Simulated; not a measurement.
# Nb2N: the cost of one run

Computed with an electronic-structure code (DFT PBE, scalar-relativistic, plane waves, PAW, unless a step's input says otherwise).

15 further runs of the same task are left out: 15 set aside as unsound or not needed. Runs told in other sessions of the task aren't counted.

## 1. The starting structure

The structure is trigonal, space group P-3m1 (No. 164). Conventional cell: a = 3.141 Å, b = 3.141 Å, c = 4.846 Å, α = 90.00°, β = 90.00°, γ = 120.00°. Nb (site symmetry 3m) is surrounded by 3 N at 2.17 Å. N (site symmetry -3m) is surrounded by 6 Nb at 2.17 Å.

Structure file:

```
Nb N
1.0
     3.14089    0.00000    0.00000
    -1.57044    2.72009    0.00000
     0.00000    0.00000    4.84552
Nb N
2 1
Direct
  0.66667 0.33333 0.25339
  0.33333 0.66667 0.74661
  0.00000 0.00000 0.50000
```

It goes back to an entry of the Materials Project, which need not be the stable form.

This cell was relaxed beforehand with the same method: volume 13.80 Å³/atom, gap on the mesh none (metal).

## 2. Plan of the scan

The energy is mapped over a normal mode and a strain (zone-centre modes of the cell shown) (x along [1 0 0], y along [1 2 0], z along [0 0 1] of the conventional cell).

The axes are (1) amplitude of mode 6 (261 cm⁻¹), largest displacement in the unstrained cell: 7 values from −0.06 Å; (2) equal normal strain along x and y: 7 values from −4.00 %.

Nothing else is relaxed (the pattern is fixed in fractional coordinates). Energies count from the relaxed high-symmetry cell. Points are written as (first, second).

The modes come from a phonon run on the reference cell, made beforehand.

The patterns, per unit of each coordinate (Å):

```
atom     x1     y1      z1
 Nb1  0.000  0.000   1.000
 Nb2  0.000  0.000  -1.000
  N3  0.000  0.000   0.000
```

## 3. Point (−0.06 Å, 4.00 %)

The input, input.yaml:

```yaml
crystal:
  lattice:
    - [3.2665231031, 0.0, 0.0]
    - [-1.6332615515, 2.8288919893, 0.0]
    - [0.0, 0.0, 4.8455179369]
  atoms:
    - { symbol: Nb, position: [0.6666666667, 0.3333333333, 0.2410095238] }
    - { symbol: Nb, position: [0.3333333333, 0.6666666667, 0.7589904762] }
    - { symbol: "N", position: [0.0, 0.0, 0.5] }
basis:
  ecutwfc: 520.0
kpoints:
  mp_grid: { grid: [15, 15, 8] }
hamiltonian:
  xc: pbe
  pseudopotentials: { kind: paw, paw: { folder: soft_1 } }
scf:
  occupations: { method: gaussian, width: 0.15 }
output:
  forces: true
  stress: true
  eigenvalues: true
```

On the command line:

```sh
> dft run input.yaml --threads 2 --pin off --max-ram 4096MiB --backend cpu --events-out ev --progress --plain --runs-dir out
```

**Question.** How long does this run take on 2 threads of Arm Neoverse N1, shared host, and how much memory does it need?

About 14 s, with a peak of 0.45 GiB.
